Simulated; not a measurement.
Space group C2/m (No. 12). a = 2.466 Å, b = 4.272 Å, c = 4.467 Å, α = 90.00°, β = 105.76°, γ = 90.00°
| atom | site | symmetry | x | y | z |
| --- | --- | --- | --- | --- | --- |
| C | 4h | 2 | 0.5000 | 0.3333 | 0.5000 |

Equation of state of this C structure (not necessarily the ground state), with shape and atoms relaxed at each volume where symmetry leaves them free. All numbers below come from an electronic-structure code, DFT PBE, scalar-relativistic, plane waves, PAW.

Cutoff 420 eV; k points 26×26×14 on the computed 2-atom cell (Γ-centred); Gaussian smearing, width 0.10 eV; no spin polarisation.

```csv
V (Å³/atom),E − E(largest V) (meV/atom),P (GPa),gap on mesh (eV)
10.304,1.35,0.48,0.33
10.644,0.58,0.27,0.40
10.984,0.17,0.13,0.45
11.323,-0.01,0.02,0.50
11.663,-0.04,-0.01,0.54
12.003,0.00,-0.13,0.56
```

Fit a third-order Birch–Murnaghan equation, E = E0 + (9V0B0/16)·[(x − 1)³B0' + (x − 1)²(6 − 4x)] with x = (V0/V)^(2/3), to E(V).

V0 = 11.60 Å³/atom, B0 = 1 GPa, B0' = 25.7. B0' is unusual or poorly fixed by this range.

The cell holds layers, chains or molecules and no dispersion correction was added, so their binding is poorly described.

The slope of the tabulated pressures gives B = 2 GPa at V0, so the fit is only rough here.

The cell was found from a structure generator's guess, not taken from experiment.

Time and hardware: one of the runs behind this, the PBE cell relaxation (2 atoms in its input), took 2.9 min of wall time on one thread of Arm Neoverse V2, with a peak memory of 0.84 GiB. Command: `dft run input.yaml --threads 1 --pin off --max-ram 2560MiB --backend cpu --events-out ev --progress --plain --runs-dir out`. The host was shared, and the program was a development build.
